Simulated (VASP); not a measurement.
# NiO: relaxation of the cell

NiO, Fm-3m (no. 225), 2 atoms in the cell. EDF1; PAW potentials Ni, O (PBE set).

## Input

INCAR:
```
  ALGO = Normal
  EDIFF = 1E-7
  EDIFFG = -0.01
  ENCUT = 600
  GGA = LIBXC
  GGA_COMPAT = F
  IBRION = 2
  ISIF = 3
  ISMEAR = 0
  ISPIN = 2
  LASPH = T
  LCHARG = F
  LIBXC1 = GGA_XC_EDF1
  LMAXMIX = 4
  LORBIT = 11
  LREAL = F
  LWAVE = F
  MAGMOM = 1 0
  NELM = 100
  NSW = 40
  PREC = Accurate
  SIGMA = 0.02
```

KPOINTS:
```
k-points
0
Gamma
  9 9 9
```

POSCAR:
```
NiO
1.0
    0.0000000000      2.0859016414      2.0859016414
    2.0859016414      0.0000000000      2.0859016414
    2.0859016414      2.0859016414      0.0000000000
Ni O
1 1
Direct
    0.0000000000      0.0000000000      0.0000000000
    0.5000000000      0.5000000000      0.5000000000
```

Commands:
```
cat potpaw_PBE.64/Ni/POTCAR potpaw_PBE.64/O/POTCAR > POTCAR
mpirun -np 1 vasp_std > vasp.out
```

## Result

- Volume (A^3): 18.716
- Pressure left (GPa): -0.01
- Ionic steps: 3
- SCF steps in all: 41

Ionic steps:

| Step | Energy (eV) | Volume (A^3/atom) | Pressure (GPa) | SCF steps |
|---|---|---|---|---|
| 1 | -10.55326 | 9.0757 | 5.32 | 20 |
| 2 | -10.56096 | 9.4773 | -2.24 | 12 |
| 3 | -10.56269 | 9.3579 | -0.01 | 9 |

VASP 6.6.1 took 38 s on 1 core (Intel Xeon Platinum 8488C (Sapphire Rapids)), a shared host.
